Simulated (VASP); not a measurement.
**Cd2SO: single point with HSE06**

The system is Cd2SO.

```
O S Cd
1.0
     3.85929    0.00000    0.00000
    -1.92964    3.34224    0.00000
     0.00000    0.00000    6.35344
O S Cd
1 1 2
Direct
  0.66667 0.33333 0.00493
  0.33333 0.66667 0.49144
  0.66667 0.33333 0.66136
  0.33333 0.66667 0.09227
```

The cell was built by a generator and needn't be a form met in nature.

| Property | Result |
| --- | --- |
| Program | VASP 6.6.1 |
| Task | single point |
| Functional | HSE06 |
| Potentials or basis | VASP PAW PBE potentials, release 64 (O, S, Cd) |
| Cutoff | 520 eV |
| k mesh | 6 × 6 × 2 |
| Occupations | fermi-dirac, width 0.02 eV |
| Spin | no spin polarisation |

| Quantity | Value |
| --- | --- |
| Pressure | 0.8 GPa |
| Largest force | 0.119 eV/Å |
| Band gap on the k mesh | 0.51 eV, direct |

Forces on the atoms (eV/Å):
```
O    0.000  0.000 -0.011
S    0.000  0.000  0.038
Cd   0.000  0.000 -0.119
Cd   0.000  0.000  0.092
```

Levels at points of the mesh, in eV from the valence-band top:
| k point | band 14 | band 15 | band 16 | band 17 | band 18 | band 19 | band 20 | band 21 | band 22 | band 23 |
| --- | --- | --- | --- | --- | --- | --- | --- | --- | --- | --- |
| (0.00, 0.00, 0.00) | -1.72 | -1.72 | -0.90 | 0.00 | 0.00 | 0.51 | 4.89 | 8.01 | 9.02 | 9.02 |
| (0.50, 0.00, 0.00) | -3.91 | -3.24 | -2.69 | -1.92 | -0.94 | 4.35 | 5.59 | 5.86 | 6.89 | 9.35 |
| (0.00, 0.00, 0.50) | -2.99 | -1.65 | -1.65 | -0.08 | -0.08 | 2.61 | 4.13 | 6.52 | 8.99 | 8.99 |
| (0.50, 0.00, 0.50) | -4.54 | -2.49 | -2.29 | -1.60 | -1.15 | 3.93 | 5.13 | 6.37 | 7.34 | 8.57 |

Wall time 57 min on 1 thread of Intel(R) Xeon(R) Platinum 8488C (Sapphire Rapids), on a shared host, peak memory 0.35 GiB.

Caveat: the k mesh is coarse (spacing up to 0.49 Å⁻¹), so the values aren't converged, least of all with exact exchange; the PAW data sets were made with another functional, which shifts forces and pressure a little.
